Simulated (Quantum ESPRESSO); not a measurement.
# GaP (Imm2) in Quantum ESPRESSO: further runs, part 2 of 2

Quantum ESPRESSO 7.5. The steps go on from the part before.

**5. Relaxation of the atoms, PBEsol**

The input, pw.in:

```
&CONTROL
  calculation = 'relax'
  prefix = 'pwscf'
  outdir = './tmp'
  pseudo_dir = './pseudo'
  tprnfor = .true.
  tstress = .true.
  disk_io = 'low'
  nstep = 40
  forc_conv_thr = 0.0001
  etot_conv_thr = 1d-05
/
&SYSTEM
  ibrav = 0
  nat = 2
  ntyp = 2
  ecutwfc = 100
  nbnd = 15
  occupations = 'smearing'
  smearing = 'gaussian'
  degauss = 0.00073499
/
&ELECTRONS
  conv_thr = 4d-10
  electron_maxstep = 120
  mixing_beta = 0.5
/
&IONS
  ion_dynamics = 'bfgs'
/
ATOMIC_SPECIES
Ga    69.7230 Ga.upf
P     30.9738 P.upf
CELL_PARAMETERS angstrom
  -0.0135992500    2.7198500000    2.7198500000
   2.7198500000   -0.0135992500    2.7198500000
   2.7062507500    2.7062507500    0.0000000000
ATOMIC_POSITIONS crystal
Ga     0.0000000000    0.0000000000    0.0000000000
P      0.2500000000    0.2500000000    0.2500000000
K_POINTS automatic
8 8 8 0 0 0
```

Potentials or basis: PseudoDojo 0.4.1 SR PBEsol standard.

Launch:

```console
OMP_NUM_THREADS=1 pw.x -in pw.in > pw.out
```

pw.out:

```text
This program is part of the open-source Quantum ESPRESSO suite
     for quantum simulation of materials; please cite
[... 9 lines left out ...]
     --------------------
     sticks:   dense  smooth     PW     G-vecs:    dense   smooth      PW
     Sum        1471    1471    429                36645    36645    5785

     Using Slab Decomposition

     bravais-lattice index     =            0
     lattice parameter (alat)  =       7.2688  a.u.
     unit-cell volume          =     271.5505 (a.u.)^3
     number of atoms/cell      =            2
     number of atomic types    =            2
     number of electrons       =        18.00
     number of Kohn-Sham states=           15
     kinetic-energy cutoff     =     100.0000  Ry
     charge density cutoff     =     400.0000  Ry
     scf convergence threshold =      4.0E-10
     mixing beta               =       0.5000
     number of iterations used =            8  plain     mixing
     energy convergence thresh.=      1.0E-05
     force convergence thresh. =      1.0E-04
     Exchange-correlation= PBESOL
                           (   1   4  10   8   0   0   0)
     nstep                     =           40

     celldm(1)=   7.268780  celldm(2)=   0.000000  celldm(3)=   0.000000
     celldm(4)=   0.000000  celldm(5)=   0.000000  celldm(6)=   0.000000

     crystal axes: (cart. coord. in units of alat)
               a(1) = (  -0.003536   0.707102   0.707102 )
               a(2) = (   0.707102  -0.003536   0.707102 )
               a(3) = (   0.703567   0.703567   0.000000 )

     reciprocal axes: (cart. coord. in units 2 pi/alat)
               b(1) = ( -0.703593  0.703593  0.707111 )
               b(2) = (  0.703593 -0.703593  0.707111 )
               b(3) = (  0.710665  0.710665 -0.707111 )

     PseudoPot. # 1 for Ga read from file:
     Ga.upf
     Pseudo is Norm-conserving + core correction, Zval = 13.0
     Generated using ONCVPSP code by D. R. Hamann
     Using radial grid of 1902 points,  6 beta functions with:
                l(1) =   0
                l(2) =   0
                l(3) =   1
                l(4) =   1
                l(5) =   2
                l(6) =   2

     PseudoPot. # 2 for P  read from file:
     P.upf
     Pseudo is Norm-conserving + core correction, Zval =  5.0
     Generated using ONCVPSP code by D. R. Hamann
     Using radial grid of 1298 points,  6 beta functions with:
                l(1) =   0
                l(2) =   0
                l(3) =   1
                l(4) =   1
                l(5) =   2
                l(6) =   2

     atomic species   valence    mass     pseudopotential
     Ga               13.00    69.72300     Ga( 1.00)
     P                 5.00    30.97380     P ( 1.00)

      4 Sym. Ops. (no inversion) found

   Cartesian axes

     site n.     atom                  positions (alat units)
         1        Ga     tau(   1) = (   0.0000000   0.0000000   0.0000000  )
         2        P      tau(   2) = (   0.3517834   0.3517834   0.3535512  )

     number of k points=    95  Gaussian smearing, width (Ry)=  0.0007
                       cart. coord. in units 2pi/alat
        k(    1) = (   0.0000000   0.0000000   0.0000000), wk =   0.0039062
        k(    2) = (   0.0888331   0.0888331  -0.0883889), wk =   0.0156250
        k(    3) = (   0.1776661   0.1776661  -0.1767778), wk =   0.0156250
        k(    4) = (   0.2664992   0.2664992  -0.2651667), wk =   0.0156250
        k(    5) = (  -0.3553323  -0.3553323   0.3535556), wk =   0.0078125
        k(    6) = (   0.0879492  -0.0879492   0.0883889), wk =   0.0156250
[... 87 lines left out ...]
        k(   94) = (  -0.5276949   0.5276949   0.0000000), wk =   0.0078125
        k(   95) = (   0.0000000   0.0000000  -0.7071112), wk =   0.0039062

     Dense  grid:    36645 G-vectors     FFT dimensions: (  48,  48,  48)

     Initial potential from superposition of free atoms

     starting charge      17.9974, renormalised to      18.0000
     Starting wfcs are   13 randomized atomic wfcs +    2 random wfcs

     Self-consistent Calculation

     iteration #  1     ecut=   100.00 Ry     beta= 0.50
     Davidson diagonalization with overlap
     ethr =  1.00E-02,  avg # of iterations =  4.6
[... 564 lines left out ...]
          total   stress  (Ry/bohr**3)                   (kbar)     P=        0.08
   0.00000066   0.00006142  -0.00000000            0.10        9.04       -0.00
   0.00006142   0.00000066   0.00000000            9.04        0.10        0.00
  -0.00000000   0.00000000   0.00000031           -0.00        0.00        0.05

     BFGS Geometry Optimization
     Energy error            =      1.8E-05 Ry
     Gradient error          =      3.0E-03 Ry/Bohr

     number of scf cycles    =   1
     number of bfgs steps    =   0
[... 554 lines left out ...]
     number of scf cycles    =   2
     number of bfgs steps    =   1

     energy             old  =    -166.6044389864 Ry
     energy             new  =    -166.6044532166 Ry

     CASE: energy            _new < energy            _old

     new trust radius        =       0.0032949002 bohr
     new conv_thr            =            5.7E-12 Ry

ATOMIC_POSITIONS (crystal)
Ga              -0.0006119206       -0.0006119206        0.0006119206
P                0.2506119206        0.2506119206        0.2493880794
[... 559 lines left out ...]
     number of scf cycles    =   3
     number of bfgs steps    =   2

     energy             old  =    -166.6044532166 Ry
     energy             new  =    -166.6044603046 Ry

     CASE: energy            _new < energy            _old

     new trust radius        =       0.0009532841 bohr
     new conv_thr            =            4.0E-12 Ry

ATOMIC_POSITIONS (crystal)
Ga              -0.0007046566       -0.0007046566        0.0007046566
P                0.2507046566        0.2507046566        0.2492953434
[... 530 lines left out ...]
     atom    1 type  1   force =    -0.00000000    0.00000000   -0.00000120
     atom    2 type  2   force =     0.00000000   -0.00000000    0.00000120

     Total force =     0.000002     Total SCF correction =     0.000001
     SCF correction compared to forces is large: reduce conv_thr to get better values

     Computing stress (Cartesian axis) and pressure

          total   stress  (Ry/bohr**3)                   (kbar)     P=       -0.02
   0.00000001   0.00004545  -0.00000000            0.00        6.69       -0.00
   0.00004545   0.00000001   0.00000000            6.69        0.00        0.00
   0.00000000  -0.00000000  -0.00000042            0.00       -0.00       -0.06

     Energy error            =      3.8E-07 Ry
     Gradient error          =      1.2E-06 Ry/Bohr

     bfgs converged in   4 scf cycles and   3 bfgs steps
     (criteria: energy <  1.0E-05 Ry, force <  1.0E-04 Ry/Bohr)

     End of BFGS Geometry Optimization

     Final energy             =    -166.6044606819 Ry

Begin final coordinates

ATOMIC_POSITIONS (crystal)
Ga              -0.0007046566       -0.0007046566        0.0007046566
P                0.2507046566        0.2507046566        0.2492953434
End final coordinates

=------------------------------------------------------------------------------=
   JOB DONE.
=------------------------------------------------------------------------------=
```

Run time: 5.5 min. Hardware: 1 thread of Intel Xeon Platinum 8375C at 2.90GHz (Ice Lake), shared host; peak memory 0.17 GiB.

Results:

```yaml
Free_energy: -2266.7692 eV
Energy_gained_by_relaxing: 0.1 meV/atom
Ionic_steps: 4
Pressure_after_relaxing: 0.0 GPa
Band_gap_on_the_k_mesh: 1.44 eV, indirect (least direct gap 1.74 eV)
```

Stress tensor (GPa, compression positive):
```
 0.00  0.67  0.00
 0.67  0.00  0.00
 0.00  0.00 -0.01
```

Step by step:
| step | energy change (eV) | largest force (eV/Å) | pressure (GPa) |
| --- | --- | --- | --- |
| 1 | 0.0000 | 0.0770 | 0.01 |
| 2 | -0.0002 | 0.0453 | 0.00 |
| 3 | -0.0003 | 0.0102 | 0.00 |
| 4 | -0.0003 | 0.0000 | 0.00 |

Final structure:
```
CELL_PARAMETERS angstrom
-0.01360 2.71985 2.71985
2.71985 -0.01360 2.71985
2.70625 2.70625 0.00000
ATOMIC_POSITIONS crystal
Ga 0.99930 0.99930 0.00070
P 0.25070 0.25070 0.24930
```

Levels at points of the mesh, in eV from the valence-band top:
```
             k point  band 7  band 8  band 9  band 10  band 11  band 12
  (0.00, 0.00, 0.00)   -0.08   -0.04    0.00     1.74     3.73     3.79
 (0.00, 0.00, -0.50)   -6.76   -1.22   -1.18     1.51     4.56     4.60
 (0.00, -0.50, 0.00)   -6.78   -1.17   -1.13     1.61     4.61     4.65
(0.00, -0.50, -0.50)   -6.87   -2.77   -2.77     1.47     1.67    10.51
(-0.50, -0.50, 0.00)   -6.87   -2.83   -2.71     1.44     1.70    10.50
```
